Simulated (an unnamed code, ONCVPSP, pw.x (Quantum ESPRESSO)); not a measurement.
**What a changed setting does to a pw.x run (fcc Zn)**

Potential: optimised norm-conserving Vanderbilt (ONCV), ONCVPSP 4.0.1, PBE; core [Ar], reference 3d10 4s1 4p1; waves: 4s: rc 2.74 bohr, ncon 5, nbas 9, qcut 2.5 1/bohr, 2 projectors, debl 2.7 Ha; 4p: rc 3.14 bohr, ncon 4, nbas 8, qcut 2.9 1/bohr, 2 projectors, debl 1.6 Ha; 3d: rc 1.76 bohr, ncon 4, nbas 9, qcut 10.4 1/bohr, 2 projectors, debl 1.6 Ha; local part: polynomial inside 1.64 bohr (lpopt 5, dvloc0 -1 Ha); core correction: Teter function, fcfact 2.5, rcfact 1.1.

The reference run (k-mesh 14³, cutoffs 105/420 Ry, Fermi–Dirac 0.01 Ry, mixing_beta 0.4, conv_thr 1e-9, no spin) gives 0.24 GPa at 15.241 Å³/atom, where all-electron LAPW gives -0.27 GPa. This run, with its own iteration cap, changes ecutrho/ecutwfc to 1, a wrong or extreme entry chosen on purpose.

```
&control
  calculation='scf', prefix='x', pseudo_dir='./', outdir='./tmp', tstress=.true., disk_io='none'
/
&system
  ibrav=0, nat=1, ntyp=1, ecutwfc=105, ecutrho=105, nbnd=14,
  occupations='smearing', smearing='fd', degauss=0.01
/
&electrons
  conv_thr=1e-09, mixing_beta=0.4, electron_maxstep=70
/
ATOMIC_SPECIES
Zn 1.0 Zn.UPF
CELL_PARAMETERS angstrom
  0.00000000 1.96786132 1.96786132
  1.96786132 0.00000000 1.96786132
  1.96786132 1.96786132 0.00000000
ATOMIC_POSITIONS crystal
Zn 0.0000 0.0000 0.0000
K_POINTS automatic
14 14 14 0 0 0
```

```bash
pw.x < Zn.scf.in > Zn.scf.out
```

Q: How does the run end?

A: It stops with "set_cutoff: ecutrho <= ecutwfc?!?".

```
Error in routine set_cutoff (1):
     ecutrho <= ecutwfc?!?
```

The run took about 0.5 s on one core of a shared server CPU.

Quantum ESPRESSO was version 7.5.
